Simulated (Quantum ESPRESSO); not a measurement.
# MgO (Periclase): zone-centre phonons

Which modes does MgO (Periclase) have at the zone centre?

Method: DFT LDA, scalar-relativistic, plane waves, PseudoDojo norm-conserving pseudopotentials, in Quantum ESPRESSO 7.5.

The database entry behind the starting cell differs from later determinations by our own check (about 0.1 % long), so it need not match the best structure at ambient conditions.

**1. Set-up**

The structure is cubic, space group Fm-3m (No. 225). Conventional cell: a = 4.217 Å, b = 4.217 Å, c = 4.217 Å, α = 90.00°, β = 90.00°, γ = 90.00°. Nearest to Mg lie 6 O at 2.11 Å. O has 6 Mg at 2.11 Å nearest. Farther neighbours and most contacts between anions are not listed.

**2. A first look**

A cheap run with smearing and empty bands tells whether the crystal has a gap, which decides between fixed occupations and smearing later on.

probe.in reads:

```
 &control
    calculation='scf',
    prefix='x',
    outdir='./tmp',
    pseudo_dir='./pseudo',
    tprnfor=.true.,
    tstress=.true.,
    verbosity='high',
 /
 &system
    ibrav=2,
    celldm(1)=7.96897507,
    nat=2,
    ntyp=2,
    ecutwfc=92.0,
    occupations='smearing',
    smearing='gaussian',
    degauss=0.01,
 /
 &electrons
    conv_thr=1.0d-07,
    mixing_beta=0.7,
    electron_maxstep=100,
 /
ATOMIC_SPECIES
 Mg     24.3050  Mg.upf
 O      15.9990  O.upf
ATOMIC_POSITIONS crystal
 Mg     0.000000000   0.000000000   0.000000000
 O      0.500000000   0.500000000   0.500000000
K_POINTS automatic
 8 8 8 0 0 0
```

Launch:

```sh
> OMP_NUM_THREADS=1 mpirun -n 4 pw.x -nk 4 -in probe.in > probe.out
```

Log:

```text
[banners, grids, parts of the stress and lines that vanish by symmetry left out]
Program PWSCF v.7.5
     bravais-lattice index     =            2
     lattice parameter (alat)  =       7.9690  a.u.
[...]
kinetic-energy cutoff     =      92.0000  Ry
     charge density cutoff     =     368.0000  Ry
     scf convergence threshold =      1.0E-07
[...]
Exchange-correlation= SLA  PW   NOGX NOGC
                           (   1   4   0   0   0   0   0)
[...]
48 Sym. Ops., with inversion, found
[...]
(     0          1          0      )
                  (     0          0          1      )
[...]
(  0.0000000  1.0000000  0.0000000 )
                  (  0.0000000  0.0000000  1.0000000 )
[...]
(     1          0         -1      )
                  (     0          0         -1      )
[...]
(  0.0000000 -1.0000000  0.0000000 )
[...]
(     0          1         -1      )
                  (     0          1          0      )
[...]
( -1.0000000  0.0000000  0.0000000 )
                  (  0.0000000  1.0000000  0.0000000 )
[...]
number of k points=    29  Gaussian smearing, width (Ry)=  0.0100
[...]
End of self-consistent calculation
[...]
the Fermi energy is    10.1911 ev
!    total energy              =    -151.83408226 Ry
[...]
convergence has been achieved in   7 iterations
[...]
atom    1 type  1   force =     0.00000000    0.00000000   -0.00000000
     atom    2 type  2   force =     0.00000000    0.00000000    0.00000000
[...]
Total force =     0.000000     Total SCF correction =     0.000000
[...]
total   stress  (Ry/bohr**3)                   (kbar)     P=      -64.73
[...]
XML data file, charge density, pseudopotentials, collected wavefunctions

   JOB DONE.
```

It took 3.1 s on 4 MPI ranks of Arm Neoverse V1, shared host; 12 s of CPU time.

This step gave:

```
volume per atom   : 9.374 Å³
pressure          : -6.473 GPa
gap on the k-mesh : 4.655 eV
```

A gap of 4.7 eV opens on this mesh, so the crystal is taken as an insulator; the start stands at -6.5 GPa.

**3. Relaxing the cell and atoms**

The relaxation runs at a cutoff a fifth above that of the response, since stress converges more slowly with the basis than frequencies do. Forces and stress are brought to rest with tight thresholds.

relax.in reads:

```
 &control
    calculation='vc-relax',
    prefix='x',
    outdir='./tmp',
    pseudo_dir='./pseudo',
    tprnfor=.true.,
    tstress=.true.,
    forc_conv_thr=2.0d-05,
    etot_conv_thr=1.0d-07,
    nstep=40,
 /
 &system
    ibrav=2,
    celldm(1)=7.96897507,
    nat=2,
    ntyp=2,
    ecutwfc=110,
    occupations='fixed',
    nbnd=10,
 /
 &electrons
    conv_thr=1.0d-11,
    mixing_beta=0.7,
    electron_maxstep=100,
 /
 &ions
 /
 &cell
    press_conv_thr=0.2,
 /
ATOMIC_SPECIES
 Mg     24.3050  Mg.upf
 O      15.9990  O.upf
ATOMIC_POSITIONS crystal
 Mg     0.000000000   0.000000000   0.000000000
 O      0.500000000   0.500000000   0.500000000
K_POINTS automatic
 10 10 10 0 0 0
```

Launch:

```sh
> OMP_NUM_THREADS=1 mpirun -n 4 pw.x -nk 4 -in relax.in > relax.out
```

Log:

```text
[banners, grids, parts of the stress and lines that vanish by symmetry left out]
[banner, memory and clock lines left out]
Program PWSCF v.7.5

[...]
kinetic-energy cutoff     =     110.0000  Ry
     charge density cutoff     =     440.0000  Ry
     scf convergence threshold =      1.0E-11
[...]
energy convergence thresh.=      1.0E-07
     force convergence thresh. =      2.0E-05
     press convergence thresh. =      2.0E-01
     Exchange-correlation= SLA  PW   NOGX NOGC
                           (   1   4   0   0   0   0   0)
[...]
48 Sym. Ops., with inversion, found
[...]
number of k points=    47
[...]
End of self-consistent calculation
[...]
highest occupied, lowest unoccupied level (ev):     7.6475   12.3031
!    total energy              =    -151.83410832 Ry
[...]
convergence has been achieved in  12 iterations
[...]
atom    1 type  1   force =     0.00000000    0.00000000    0.00000000
     atom    2 type  2   force =     0.00000000    0.00000000    0.00000000
     Total force =     0.000000     Total SCF correction =     0.000000
[...]
total   stress  (Ry/bohr**3)                   (kbar)     P=      -64.28
[...]
number of bfgs steps    =   0
[...]
CELL_PARAMETERS (alat=  7.96897507)
[...]
ATOMIC_POSITIONS (crystal)
Mg               0.0000000000        0.0000000000        0.0000000000
O                0.5000000000        0.5000000000        0.5000000000
[...]
New effective cutoffs (rho, wfc):  449.28  112.42
[...]
End of self-consistent calculation
[...]
highest occupied, lowest unoccupied level (ev):     8.0584   13.0421
!    total energy              =    -151.83520545 Ry
[...]
convergence has been achieved in   7 iterations
[...]
atom    1 type  1   force =    -0.00000000   -0.00000000    0.00000000
     atom    2 type  2   force =     0.00000000    0.00000000   -0.00000000
     Total force =     0.000000     Total SCF correction =     0.000000
[...]
total   stress  (Ry/bohr**3)                   (kbar)     P=      -12.95
[...]
number of bfgs steps    =   1
[...]
CELL_PARAMETERS (alat=  7.96897507)
[...]
ATOMIC_POSITIONS (crystal)
Mg               0.0000000000       -0.0000000000       -0.0000000000
O                0.5000000000        0.5000000000        0.5000000000
[...]
New effective cutoffs (rho, wfc):  451.73  113.03
[...]
End of self-consistent calculation
[...]
highest occupied, lowest unoccupied level (ev):     8.1623   13.2292
!    total energy              =    -151.83524660 Ry
[...]
convergence has been achieved in   7 iterations
[...]
atom    1 type  1   force =     0.00000000    0.00000000    0.00000000
     atom    2 type  2   force =    -0.00000000    0.00000000    0.00000000
     Total force =     0.000000     Total SCF correction =     0.000000
[...]
total   stress  (Ry/bohr**3)                   (kbar)     P=        0.87
[...]
number of bfgs steps    =   2
[...]
CELL_PARAMETERS (alat=  7.96897507)
[...]
ATOMIC_POSITIONS (crystal)
[...]
New effective cutoffs (rho, wfc):  451.57  113.00
[...]
End of self-consistent calculation
[...]
highest occupied, lowest unoccupied level (ev):     8.1558   13.2175
!    total energy              =    -151.83524678 Ry
[...]
convergence has been achieved in   5 iterations
[...]
atom    1 type  1   force =    -0.00000000    0.00000000    0.00000000
     atom    2 type  2   force =    -0.00000000    0.00000000   -0.00000000
     Total force =     0.000000     Total SCF correction =     0.000000
[...]
total   stress  (Ry/bohr**3)                   (kbar)     P=       -0.01
[...]
number of bfgs steps    =   3
[...]
small trust_radius: resetting bfgs history
[...]
CELL_PARAMETERS (alat=  7.96897507)
[...]
ATOMIC_POSITIONS (crystal)
[...]
New effective cutoffs (rho, wfc):  451.57  113.00
[...]
End of self-consistent calculation
[...]
highest occupied, lowest unoccupied level (ev):     8.1558   13.2176
!    total energy              =    -151.83524678 Ry
[...]
convergence has been achieved in   2 iterations
[...]
atom    1 type  1   force =     0.00000000   -0.00000000    0.00000000
     atom    2 type  2   force =    -0.00000000    0.00000000   -0.00000000
     Total force =     0.000000     Total SCF correction =     0.000000
[...]
total   stress  (Ry/bohr**3)                   (kbar)     P=       -0.00
[...]
bfgs converged in   5 scf cycles and   4 bfgs steps
[...]
End of BFGS Geometry Optimization
     Final enthalpy           =    -151.8352467799 Ry
     File ./tmp/x.bfgs deleted, as requested
[...]
CELL_PARAMETERS (alat=  7.96897507)
[...]
ATOMIC_POSITIONS (crystal)
Mg              -0.0000000000        0.0000000000        0.0000000000
O                0.5000000000        0.5000000000        0.5000000000
[...]
Final scf calculation at the relaxed structure.
[...]
kinetic-energy cutoff     =     110.0000  Ry
     charge density cutoff     =     440.0000  Ry
     scf convergence threshold =      1.0E-13
[...]
press convergence thresh. =      2.0E-01
     Exchange-correlation= SLA  PW   NOGX NOGC
                           (   1   4   0   0   0   0   0)
[...]
48 Sym. Ops., with inversion, found
[...]
number of k points=    47
[...]
End of self-consistent calculation
[...]
highest occupied, lowest unoccupied level (ev):     8.1558   13.2176
!    total energy              =    -151.83524490 Ry
[...]
convergence has been achieved in  12 iterations
[...]
atom    1 type  1   force =    -0.00000000   -0.00000000   -0.00000000
     atom    2 type  2   force =    -0.00000000    0.00000000    0.00000000
     Total force =     0.000000     Total SCF correction =     0.000000
[...]
total   stress  (Ry/bohr**3)                   (kbar)     P=        0.02
[...]
XML data file, charge density, pseudopotentials, collected wavefunctions
```

Run time: 26 s. Hardware: 4 MPI ranks; 1.7 min of CPU time.

Step by step:

| step | energy less that of the first step (eV) | largest force (eV/Å) | pressure (GPa) | volume (Å³) |
| --- | --- | --- | --- | --- |
| 1 | 0.0000 | 0.0000 | -6.43 | 18.75 |
| 2 | -0.0149 | 0.0000 | -1.29 | 18.14 |
| 3 | -0.0155 | 0.0000 | 0.09 | 17.99 |
| 4 | -0.0155 | 0.0000 | 0.00 | 18.00 |
| 5 | -0.0155 | 0.0000 | 0.00 | 18.00 |
| 6 | -0.0155 | 0.0000 | 0.00 | 18.00 |

| conventional cell, symmetrised | before | after | change |
| --- | --- | --- | --- |
| a (Å) | 4.217 | 4.160 | -1.3 % |
| b (Å) | 4.217 | 4.160 | -1.3 % |
| c (Å) | 4.217 | 4.160 | -1.3 % |
| volume (Å³/atom) | 9.37 | 9.00 | -4.0 % |

Final coordinates:

```xyz
2
Lattice="-2.0802 0.0000 2.0802 0.0000 2.0802 2.0802 -2.0802 2.0802 0.0000" Properties=species:S:1:pos:R:3 pbc="T T T"
Mg    0.0000    0.0000    0.0000
O    -2.0802    2.0802    2.0802
```

The last row of the table of steps is pw.x's closing run on a basis chosen anew for the final cell, so its energy can jump.

Read from the output:

- volume per atom: 9.001 Å³
- pressure: 0.002 GPa
- gap on the k-mesh: 5.062 eV

The volume changes by -4.0 % from the cell with which this run began.

**4. Self-consistent run for the response**

The response is built on this ground state, so it is converged far tighter than an energy would need. With a gap, occupations are fixed, which also allows the response to an electric field.

scf.in reads:

```
 &control
    calculation='scf',
    prefix='x',
    outdir='./tmp',
    pseudo_dir='./pseudo',
    tprnfor=.true.,
    tstress=.true.,
 /
 &system
    ibrav=2,
    celldm(1)=7.86185968,
    nat=2,
    ntyp=2,
    ecutwfc=92.0,
    occupations='fixed',
    nbnd=10,
 /
 &electrons
    conv_thr=1.0d-12,
    mixing_beta=0.7,
    electron_maxstep=100,
 /
ATOMIC_SPECIES
 Mg     24.3050  Mg.upf
 O      15.9990  O.upf
ATOMIC_POSITIONS crystal
 Mg     0.000000000   0.000000000   0.000000000
 O      0.500000000   0.500000000   0.500000000
K_POINTS automatic
 12 12 12 0 0 0
```

Launch:

```sh
> OMP_NUM_THREADS=1 mpirun -n 4 pw.x -nk 4 -in scf.in > scf.out
```

Log:

```text
[banners, grids, parts of the stress and lines that vanish by symmetry left out]
[banner, memory and clock lines left out]
Program PWSCF v.7.5

[...]
kinetic-energy cutoff     =      92.0000  Ry
     charge density cutoff     =     368.0000  Ry
     scf convergence threshold =      1.0E-12
[...]
Exchange-correlation= SLA  PW   NOGX NOGC
                           (   1   4   0   0   0   0   0)
[...]
48 Sym. Ops., with inversion, found
[...]
number of k points=    72
[...]
End of self-consistent calculation
[...]
highest occupied, lowest unoccupied level (ev):     8.1559   13.2177
!    total energy              =    -151.83521977 Ry
[...]
convergence has been achieved in  12 iterations
[...]
atom    1 type  1   force =    -0.00000000   -0.00000000    0.00000000
     atom    2 type  2   force =    -0.00000000   -0.00000000    0.00000000
     Total force =     0.000000     Total SCF correction =     0.000000
[...]
total   stress  (Ry/bohr**3)                   (kbar)     P=       -0.08
[...]
XML data file, charge density, pseudopotentials, collected wavefunctions
```

Wall time 8.2 s (4 MPI ranks).

This step gave:

| Property | Result |
| --- | --- |
| pressure | -0.008 GPa |

The cell stands at -0.008 GPa, close enough for phonons.

(Part 1 of 4 ends here.)

[Host names and launcher messages were left out of these logs when they were recorded.]

[Logs are printed without paths, hosts, clocks, repeated set-up lines and the standing remarks that a program may print on its own settings, such as how far it seeks lower states.]

[Hosts, paths, dates, database ids (printed as entryN), source tags and the programs' standing remarks are cut or masked in the printed files.]
